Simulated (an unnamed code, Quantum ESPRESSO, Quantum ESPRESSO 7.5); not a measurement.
# Ballistic transmission: Pb chain with a Cl atom bridging one bond

Aim: the zero-bias transmission with pwcond for this junction: Pb chain with a Cl atom bridging one bond.

Calculated with Quantum ESPRESSO 7.5; plane-wave DFT, PBE, GBRV ultrasoft pseudopotentials (cross-check by the unnamed code with PAW datasets).

### 1. The starting structure

The cell holds 11 atoms: 10 Pb and 1 Cl. Its edges and angles: a = 7.500 Å, b = 7.500 Å, c = 29.200 Å, α = 90.0°, β = 90.0°, γ = 90.0°. Regions: left lead, 5 atoms (5 Pb); channel, 1 atom (1 Cl); right lead, 5 atoms (5 Pb). Vacuum lies along a and b. The structure is stacked along c, and the current runs across the ab planes.

This run has no spin polarisation although its electron count is odd. A spin-polarised state was not tried and may lie lower.

### 2. SCF with pw.x

One periodic cell holds a stretch of lead, the junction and more lead; the atoms stay as built.

The input, scf.in:

```
&control
  prefix = 'scf'
  outdir = './out'
  pseudo_dir = './pseudo'
  calculation = 'scf'
  tprnfor = .true.
/
&system
  ibrav = 0
  nat = 11
  ntyp = 2
  ecutwfc = 34
  ecutrho = 170
  occupations = 'smearing'
  smearing = 'mv'
  degauss = 0.01
/
&electrons
  conv_thr = 1e-07
  mixing_beta = 0.25
  electron_maxstep = 120
  mixing_mode = 'local-TF'
/
ATOMIC_SPECIES
  Pb  207.2000  pb_pbe_v1.uspp.F.UPF
  Cl  35.4500  cl_pbe_v1.4.uspp.F.UPF
CELL_PARAMETERS angstrom
  7.50000000000000 0.00000000000000 0.00000000000000
  0.00000000000000 7.50000000000000 0.00000000000000
  0.00000000000000 0.00000000000000 29.20000000000000
ATOMIC_POSITIONS crystal
  Pb  0.500000000000 0.500000000000 0.000000000000
  Pb  0.500000000000 0.500000000000 0.099315068493
  Pb  0.500000000000 0.500000000000 0.198630136986
  Pb  0.500000000000 0.500000000000 0.297945205479
  Pb  0.500000000000 0.500000000000 0.397260273973
  Cl  0.734679245000 0.500000000000 0.450342465753
  Pb  0.500000000000 0.500000000000 0.503424657534
  Pb  0.500000000000 0.500000000000 0.602739726027
  Pb  0.500000000000 0.500000000000 0.702054794521
  Pb  0.500000000000 0.500000000000 0.801369863014
  Pb  0.500000000000 0.500000000000 0.900684931507
K_POINTS automatic
  1 1 3 0 0 0
```

On the command line:

```console
$ OMP_NUM_THREADS=1 mpirun -n 2 pw.x -nk 1 -in scf.in > scf.out
```

The log of the run:

```text
Program PWSCF v.7.5 starts
[citation notice left out]

     Parallel version (MPI & OpenMP), running on       2 processor cores
     Number of MPI processes:                 2
     Threads/MPI process:                     1

     MPI processes distributed on     1 nodes
[...]
Current dimensions of program PWSCF are:
     Max number of different atomic species (ntypx) = 10
     Max number of k-points (npk) =  40000
     Max angular momentum in pseudopotentials (lmaxx) =  4
     Message from routine setup:
     using ibrav=0 with symmetry is DISCOURAGED, use correct ibrav instead

     R & G space division:  proc/nbgrp/npool/nimage =       2
     Subspace diagonalization in iterative solution of the eigenvalue problem:
     a serial algorithm will be used

     Parallelization info
     --------------------
     sticks:   dense  smooth     PW     G-vecs:    dense   smooth      PW
     Min        1354    1088    276               207550   148442   18918
     Max        1355    1089    277               207571   148451   18929
     Sum        2709    2177    553               415121   296893   37847

     Using Slab Decomposition

     bravais-lattice index     =            0
     lattice parameter (alat)  =      14.1729  a.u.
     unit-cell volume          =   11084.1394 (a.u.)^3
     number of atoms/cell      =           11
     number of atomic types    =            2
     number of electrons       =       147.00
     number of Kohn-Sham states=           89
     kinetic-energy cutoff     =      34.0000  Ry
     charge density cutoff     =     170.0000  Ry
     scf convergence threshold =      1.0E-07
     mixing beta               =       0.2500
     number of iterations used =            8  local-TF  mixing
     Exchange-correlation=  SLA  PW   PBX  PBC
                           (   1   4   3   4   0   0   0)

     celldm(1)=  14.172946  celldm(2)=   0.000000  celldm(3)=   0.000000
     celldm(4)=   0.000000  celldm(5)=   0.000000  celldm(6)=   0.000000

     crystal axes: (cart. coord. in units of alat)
               a(1) = (   1.000000   0.000000   0.000000 )
               a(2) = (   0.000000   1.000000   0.000000 )
               a(3) = (   0.000000   0.000000   3.893333 )

     reciprocal axes: (cart. coord. in units 2 pi/alat)
               b(1) = (  1.000000  0.000000  0.000000 )
               b(2) = (  0.000000  1.000000  0.000000 )
               b(3) = (  0.000000  0.000000  0.256849 )

     PseudoPot. # 1 for Pb read from file:
     ./pseudo/pb_pbe_v1.uspp.F.UPF
     Pseudo is Ultrasoft + core correction, Zval = 14.0
     Generated by new atomic code, or converted to UPF format
     Using radial grid of  899 points,  6 beta functions with:
                l(1) =   0
                l(2) =   0
                l(3) =   1
                l(4) =   1
                l(5) =   2
                l(6) =   2
     Q(r) pseudized with  6 coefficients,  rinner =    1.000   1.000   1.000
                                                       1.000   1.000

     PseudoPot. # 2 for Cl read from file:
     ./pseudo/cl_pbe_v1.4.uspp.F.UPF
     Pseudo is Ultrasoft + core correction, Zval =  7.0
     Generated by new atomic code, or converted to UPF format
     Using radial grid of  909 points,  6 beta functions with:
                l(1) =   0
                l(2) =   0
                l(3) =   1
                l(4) =   1
                l(5) =   2
                l(6) =   2
     Q(r) pseudized with  8 coefficients,  rinner =    1.300   1.300   1.300
                                                       1.300   1.300

     atomic species   valence    mass     pseudopotential
     Pb               14.00   207.20000     Pb( 1.00)
     Cl                7.00    35.45000     Cl( 1.00)

      2 Sym. Ops. (no inversion) found

   Cartesian axes

     site n.     atom                  positions (alat units)
         1        Pb     tau(   1) = (   0.5000000   0.5000000   0.0000000  )
         2        Pb     tau(   2) = (   0.5000000   0.5000000   0.3866667  )
         3        Pb     tau(   3) = (   0.5000000   0.5000000   0.7733333  )
         4        Pb     tau(   4) = (   0.5000000   0.5000000   1.1600000  )
         5        Pb     tau(   5) = (   0.5000000   0.5000000   1.5466667  )
         6        Cl     tau(   6) = (   0.7346792   0.5000000   1.7533333  )
         7        Pb     tau(   7) = (   0.5000000   0.5000000   1.9600000  )
         8        Pb     tau(   8) = (   0.5000000   0.5000000   2.3466667  )
         9        Pb     tau(   9) = (   0.5000000   0.5000000   2.7333333  )
        10        Pb     tau(  10) = (   0.5000000   0.5000000   3.1200000  )
        11        Pb     tau(  11) = (   0.5000000   0.5000000   3.5066667  )

     number of k points=     2  Marzari-Vanderbilt smearing, width (Ry)=  0.0100
                       cart. coord. in units 2pi/alat
        k(    1) = (   0.0000000   0.0000000   0.0000000), wk =   0.6666667
        k(    2) = (   0.0000000   0.0000000   0.0856164), wk =   1.3333333

     Dense  grid:   415121 G-vectors     FFT dimensions: (  60,  60, 240)

     Smooth grid:   296893 G-vectors     FFT dimensions: (  54,  54, 216)

     Estimated max dynamical RAM per process >     934.94 MB

     Estimated total dynamical RAM >       1.83 GB

     Check: negative core charge=   -0.000002

     Initial potential from superposition of free atoms

     starting charge     146.9765, renormalised to     147.0000

     negative rho (up, down):  1.686E-01 0.000E+00
     Starting wfcs are   94 randomized atomic wfcs

     total cpu time spent up to now is        4.3 secs

     per-process dynamical memory:   219.7 Mb

     Self-consistent Calculation

     iteration #  1     ecut=    34.00 Ry     beta= 0.25
     Davidson diagonalization with overlap
     ethr =  1.00E-02,  avg # of iterations =  2.0

     Threshold (ethr) on eigenvalues was too large:
     Diagonalizing with lowered threshold

     Davidson diagonalization with overlap
     ethr =  2.21E-04,  avg # of iterations =  9.5

     negative rho (up, down):  1.697E-01 0.000E+00

     total cpu time spent up to now is       23.3 secs

     total energy              =   -1673.95224821 Ry
     estimated scf accuracy    <       0.33938437 Ry

     iteration #  2     ecut=    34.00 Ry     beta= 0.25
[...]
negative rho (up, down):  1.747E-01 0.000E+00

[...]
total energy              =   -1673.90641931 Ry
     estimated scf accuracy    <       0.20488170 Ry

     iteration #  3     ecut=    34.00 Ry     beta= 0.25
[...]
negative rho (up, down):  1.742E-01 0.000E+00

[...]
total energy              =   -1673.91719664 Ry
     estimated scf accuracy    <       0.02387523 Ry

     iteration #  4     ecut=    34.00 Ry     beta= 0.25
[...]
c_bands:  1 eigenvalues not converged
[...]
negative rho (up, down):  1.750E-01 0.000E+00

[...]
total energy              =   -1673.91547232 Ry
     estimated scf accuracy    <       0.01219109 Ry

     iteration #  5     ecut=    34.00 Ry     beta= 0.25
[...]
negative rho (up, down):  1.752E-01 0.000E+00

[...]
total energy              =   -1673.91610631 Ry
     estimated scf accuracy    <       0.00406062 Ry

     iteration #  6     ecut=    34.00 Ry     beta= 0.25
[...]
negative rho (up, down):  1.756E-01 0.000E+00

[...]
total energy              =   -1673.91670238 Ry
     estimated scf accuracy    <       0.00100640 Ry

     iteration #  7     ecut=    34.00 Ry     beta= 0.25
[...]
negative rho (up, down):  1.782E-01 0.000E+00

[...]
total energy              =   -1673.91691170 Ry
     estimated scf accuracy    <       0.00056760 Ry

     iteration #  8     ecut=    34.00 Ry     beta= 0.25
[...]
negative rho (up, down):  1.784E-01 0.000E+00

[...]
total energy              =   -1673.91701436 Ry
     estimated scf accuracy    <       0.00004594 Ry

     iteration #  9     ecut=    34.00 Ry     beta= 0.25
[...]
negative rho (up, down):  1.789E-01 0.000E+00

[...]
total energy              =   -1673.91705934 Ry
     estimated scf accuracy    <       0.00003545 Ry

     iteration # 10     ecut=    34.00 Ry     beta= 0.25
[...]
negative rho (up, down):  1.793E-01 0.000E+00

[...]
total energy              =   -1673.91706195 Ry
     estimated scf accuracy    <       0.00000661 Ry

     iteration # 11     ecut=    34.00 Ry     beta= 0.25
[...]
negative rho (up, down):  1.794E-01 0.000E+00

[...]
total energy              =   -1673.91706385 Ry
     estimated scf accuracy    <       0.00000059 Ry

     iteration # 12     ecut=    34.00 Ry     beta= 0.25
[...]
negative rho (up, down):  1.794E-01 0.000E+00

[...]
total energy              =   -1673.91706466 Ry
     estimated scf accuracy    <       0.00000017 Ry

     iteration # 13     ecut=    34.00 Ry     beta= 0.25
[...]
negative rho (up, down):  1.793E-01 0.000E+00

[...]
End of self-consistent calculation

          k = 0.0000 0.0000 0.0000 ( 37103 PWs)   bands (ev):

   -20.0750 -18.7348 -18.5729 -18.5394 -18.5337 -18.4851 -18.3868 -18.3399
   -18.3283 -18.3179 -18.2707 -18.2535 -18.2298 -18.1227 -18.1208 -18.0735
   -18.0705 -18.0144 -18.0023 -17.9976 -17.9634 -17.9613 -17.9607 -17.9592
   -17.9530 -17.9286 -17.9183 -17.9164 -17.9088 -17.9019 -17.8992 -17.8985
   -17.8936 -17.8916 -17.8899 -17.8764 -17.8713 -17.8687 -17.8685 -17.8560
   -17.8542 -17.7784 -17.7751 -17.7225 -17.7222 -17.6939 -17.6910 -17.6609
   -17.5420 -17.4599 -17.2815 -10.6139 -10.5617 -10.4555 -10.1803  -9.9128
    -9.3901  -9.0405  -8.2762  -7.7630  -7.0004  -6.2574  -5.6795  -5.5228
    -3.1570  -1.9975  -1.9829  -1.7051  -1.6626  -1.5548  -1.4925  -1.4211
    -1.1721  -1.0253  -0.8386  -0.7985  -0.4096  -0.1405   0.1184   0.1901
     0.2942   0.5877   0.9059   0.9954   1.1810   1.4170   1.4714   1.6498
     1.6531

          k = 0.0000 0.0000 0.0856 ( 37146 PWs)   bands (ev):

   -20.0750 -18.7340 -18.5782 -18.5651 -18.4851 -18.4808 -18.3883 -18.3868
   -18.3254 -18.3179 -18.2769 -18.2535 -18.1770 -18.1218 -18.1202 -18.0774
   -18.0724 -18.0421 -18.0042 -17.9992 -17.9671 -17.9633 -17.9607 -17.9592
   -17.9592 -17.9321 -17.9183 -17.9164 -17.9055 -17.9021 -17.8990 -17.8985
   -17.8916 -17.8899 -17.8837 -17.8731 -17.8712 -17.8689 -17.8687 -17.8516
   -17.8351 -17.7825 -17.7771 -17.7211 -17.7187 -17.6944 -17.6926 -17.6760
   -17.5341 -17.4622 -17.2815 -10.6055 -10.5808 -10.4289 -10.2236  -9.8451
    -9.4926  -8.9199  -8.3969  -7.6624  -7.0468  -6.2574  -5.6472  -5.5498
    -3.0367  -2.5264  -1.6967  -1.6817  -1.5901  -1.5212  -1.3550  -1.3472
    -1.1282  -1.1243  -0.8622  -0.6683  -0.4111  -0.3204  -0.3101   0.2902
     0.3060   0.7222   0.7629   1.1970   1.3289   1.4694   1.5376   1.5690
     1.6465

     the Fermi energy is    -1.0551 ev

!    total energy              =   -1673.91706480 Ry
     estimated scf accuracy    <       0.00000003 Ry
     smearing contrib. (-TS)   =      -0.00076863 Ry
     internal energy E=F+TS    =   -1673.91629617 Ry

     The total energy is F=E-TS. E is the sum of the following terms:
     one-electron contribution =   -1489.32170875 Ry
     hartree contribution      =     790.52481935 Ry
     xc contribution           =    -642.52220780 Ry
     ewald contribution        =    -332.59719898 Ry

     convergence has been achieved in  13 iterations

     negative rho (up, down):  1.793E-01 0.000E+00

     Forces acting on atoms (cartesian axes, Ry/au):

     atom    1 type  1   force =    -0.00020087    0.00000000   -0.00027985
     atom    2 type  1   force =     0.00106613    0.00000000    0.00143238
     atom    3 type  1   force =     0.00056234    0.00000000    0.00497963
     atom    4 type  1   force =     0.00098032    0.00000000   -0.02421640
     atom    5 type  1   force =    -0.12529439    0.00000000   -0.07788050
     atom    6 type  2   force =     0.24576965    0.00000000   -0.00002048
     atom    7 type  1   force =    -0.12534624    0.00000000    0.07777817
     atom    8 type  1   force =     0.00101348    0.00000000    0.02426062
     atom    9 type  1   force =     0.00058469    0.00000000   -0.00491822
     atom   10 type  1   force =     0.00106928    0.00000000   -0.00138578
     atom   11 type  1   force =    -0.00020438    0.00000000    0.00025043

     Total force =     0.324285     Total SCF correction =     0.000579

[...]
=------------------------------------------------------------------------------=
   JOB DONE.
=------------------------------------------------------------------------------=
```

Run time: 2.7 min. Hardware: 2 MPI ranks of Arm Neoverse V2, shared host; peak memory 1.8 GiB; 5.4 min of CPU time.

Numbers from this step:

```
free energy  : -22774.8019 eV
Fermi energy : -1.055 eV
```

The program's own clock; routines nest. Time by routine:

| routine | wall time (s) | calls |
| --- | --- | --- |
| PWSCF | 162.8 | 1 |
| electrons | 155.7 | 1 |
| c_bands | 98.29 | 14 |
| cegterg | 96.61 | 28 |
| h_psi | 61.52 | 181 |
| fftw | 50.32 | 15414 |
| vloc_psi | 45.24 | 181 |
| sum_band | 29.38 | 14 |
| newd | 15.83 | 14 |
| calbec | 11.61 | 217 |
| mix_rho | 11.48 | 14 |
| add_vuspsi | 7.9 | 181 |
| h_psi:calbec | 7.86 | 181 |
| s_psi | 7.85 | 181 |

The run needed 13 iterations to bring the estimated error under 1e-07 Ry; the largest force on any atom, held or free, is 6.32 eV/Å.

(Continued in part 2 of 4.)

[Logs are printed without paths, hosts, clocks, repeated set-up lines and the standing remarks that a program may print on its own settings, such as how far it seeks lower states.]

[Hosts, paths, dates, database ids (printed as entryN), source tags and the programs' standing remarks are cut or masked in the printed files.]

[Maps of the electrostatic potential energy from the unnamed code leave out the sawtooth potential of an applied field or a dipole correction, so their vacuum need not be flat; planar profiles and work functions include it.]
